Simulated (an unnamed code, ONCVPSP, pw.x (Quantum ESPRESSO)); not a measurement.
# tantalum (Ta): does the ONCV potential hold in the solid?

ONCVPSP 4.0.1.1 (patched build) input, shortened (lines: element, Z, core and valence counts, functional; n l f; lmax; l rc ep ncon nbas qcut; lloc lpopt rc5 dvloc0; l nproj debl; icmod fcfact rcfact), PBE, scalar-relativistic:

```
  Ta 73.00   10    4        4      upf
    1    0    2.00
    2    0    2.00
    2    1    6.00
    3    0    2.00
    3    1    6.00
    3    2   10.00
    4    0    2.00
    4    1    6.00
    4    2   10.00
    4    3   14.00
    5    0    2.00
    5    1    6.00
    5    2    3.00
    6    0    1.00
    2
    0    1.85    0.00    4    8    8.10
    1    1.90    0.00    5    8    7.90
    2    2.75    0.00    3    7    5.10
    4    5    1.50    0.00
    0    2    2.60
    1    1    1.30
    2    2    1.90
    3    5.25    1.15
```

Crystal test: fcc Ta in pw.x 7.5, no spin, 13³ k-points, Fermi–Dirac smearing 0.01 Ry, cutoffs 60/240 Ry. The reference is all-electron LAPW (unnamed code) with the same functional, mesh and smearing; V0 and B0 come from Birch–Murnaghan fits to the pressures at five volumes. Errors are pseudo minus all-electron; Δ is the rms difference of the E(V) curves that follow from these fits, minima aligned, over ±6 % about the mean V0. Mesh and smearing are coarse, so the numbers serve the comparison and aren't converged zero-temperature values; the lattice is a test structure that the element need not adopt.

All-electron: a0 = 4.224 Å (V0 = 18.84 Å³/atom), B0 = 188.4 GPa.

Problem. How far does the potential miss the all-electron equation of state?

Solution. mean pressure error (GPa): -3.31; a0 (Å): 4.199; a0 error (%): -0.61; B0 error (%): -0.1; Δ (meV/atom): 14.1. This is a poor potential for the solid.

```csv
V (Å³/atom),P all-electron (GPa),P pseudo (GPa)
17.984,9.60,5.64
18.458,4.06,0.48
18.931,-0.85,-4.12
19.404,-5.22,-8.21
19.878,-9.10,-11.85
```

Problem. At the middle volume, how do free energy and pressure move when the wave cutoff is lowered (ecutrho kept at four times it)?

Solution.

| cutoff (Ry) | shift of F (meV/atom) | shift of P (GPa) |
| --- | --- | --- |
| 27 | +2316.8 | -41.35 |
| 36 | +645.8 | -21.98 |
| 48 | +52.0 | -3.55 |

The run at the middle volume (84 k-points, 10 iterations) took about 29 s on one core of a shared host (Neoverse-N1, 64 threads, 126 GiB, load 46).
